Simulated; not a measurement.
## B started on a Hf site next to a Sr vacancy in cubic perovskite SrHfO3, 39 atoms, charge 0

All numbers come from an electronic-structure code (PAW, plane waves, no spin–orbit coupling) at the single k point (¼, ¼, ¼) without its symmetry partners. The atoms were relaxed with PBEsol in a fixed cell; other functionals are single points on those atoms unless said otherwise. The valence top and gap of the host come from its small cell on a dense mesh, with the band extrema sought between the mesh points, lined up by the mean potential, PBEsol gap 3.72 eV, r²SCAN gap 4.39 eV.

Cell: a = 8.211 Å, b = 8.211 Å, c = 8.211 Å, α = 90.00°, β = 90.00°, γ = 90.00°.

Nearest atoms after relaxation, from the placed atom (for vacancies from the middle of the vacant sites): O at 1.38 Å, O at 1.38 Å, O at 1.39 Å, Sr at 2.74 Å, Sr at 3.06 Å, Sr at 3.11 Å, O at 3.13 Å, O at 3.14 Å.

Chemical potentials μ are those of reference phases of the elements at zero temperature by the same functional (the usual solids, diamond for C, grey Sn, and the molecules H2, N2, O2, F2, Cl2, Br2 and S8).

| functional | E(defect) − E(host) − Σ nμ + q·E_VBM (eV) | monopole (eV) | alignment (eV) | formation energy at E_F = VBM (eV) | moment (μB) | wall time, shared host |
| --- | --- | --- | --- | --- | --- | --- |
| PBEsol | 14.25 | 0.00 | 0.00 | 14.25 | 3.0 | 93 s on NVIDIA GB300 (relaxation) |

(1) Estimate the formation energy and moment that r²SCAN gives on these atoms.

r²SCAN one-electron levels near the gap (the ten most localised at most), from the host's valence top:

| level (eV) | spin | filling | atoms sharing it | element of the atom with most weight |
| --- | --- | --- | --- | --- |
| 0.32 | down | 0.00 | 3.9 | O |

PBEsol tends to spread a hole over several anions where a hybrid would trap it on one, and single points on PBEsol atoms lack that distortion.

All elements are taken at their own reference at once; growth conditions shift these energies, within the limits that competing phases set.

The ideal cubic host may itself distort, and that gain is in these energies.

One k point and a cell of this size can leave errors of several tenths of an eV in such numbers.

## Answers

(1) 15.71 eV at E_F = VBM, moment 3.0 μB.
